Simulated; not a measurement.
An input (plane waves, PAW) for PaC2 in the CaC2-type structure that has something wrong with it:

```yaml
crystal:
  lattice:
    - [-1.7861185608, 1.7861185608, 3.0396787459]
    - [1.7861185608, -1.7861185608, 3.0396787459]
    - [1.7861185608, 1.7861185608, -3.0396787459]
  atoms:
    - { symbol: Pa, position: [0.0, 0.0, 0.0], spin: 2.0 }
    - { symbol: C, position: [0.3878619591, 0.3878619591, 0.0] }
    - { symbol: C, position: [0.6121380409, 0.6121380409, 0.0] }
basis:
  ecutwfc: "30 meV"
  ecutrho_ratio: 4
kpoints:
  mp_grid: { grid: [12, 12, 12] }
hamiltonian:
  xc: pbesol
scf:
  occupations: { method: gaussian, width: 0.05 }
  max_iter: 80
output:
  forces: true
  stress: true
magnetization:
  spin_polarized: true
```

Launched as:
```sh
dft run input.yaml --threads 4 --pin off --max-ram 4096MiB --backend cpu --events-out ev --progress --plain --runs-dir out
```

Q: What is wrong with it?

A: A cutoff in the wrong unit. Against the sound input: basis.ecutwfc: 420 → "30 meV" (the cap on iterations is only a precaution).

What the program printed:

```
Error: inconsistent input (basis.ecutwfc, kpoints): the smallest per-k basis holds n_pw = 0 plane waves (k-point 1, counted from 0 among those solved) but the deck needs at least 12 band(s) per channel, and no run solves more bands than the smallest per-k basis has plane waves; raise basis.ecutwfc until the smallest per-k basis, which caps the automatic band count, holds at least 12 plane waves
```

The input was refused before any iteration.  The run before the change (PBEsol, 420 eV, 12×12×12 mesh) gave:

| run | P (GPa) | gap on the mesh (eV) | cell moment (μB) | largest force component (eV/Å) |
| --- | --- | --- | --- | --- |
| sound | 0.0 | metal | 0.00 | 0.009 |

The two runs also differ in their start: the sound one had the moments 0.05, 0.00, 0.00 μB typed, and went on from the state of an earlier run.

This is a trial structure made by placing the elements on a prototype's sites, so it needn't be the stable form.

Of that run: The run wasn't fully tested for a lower electronic state. The starting moments died out; a magnetic state reached from other starts isn't excluded.
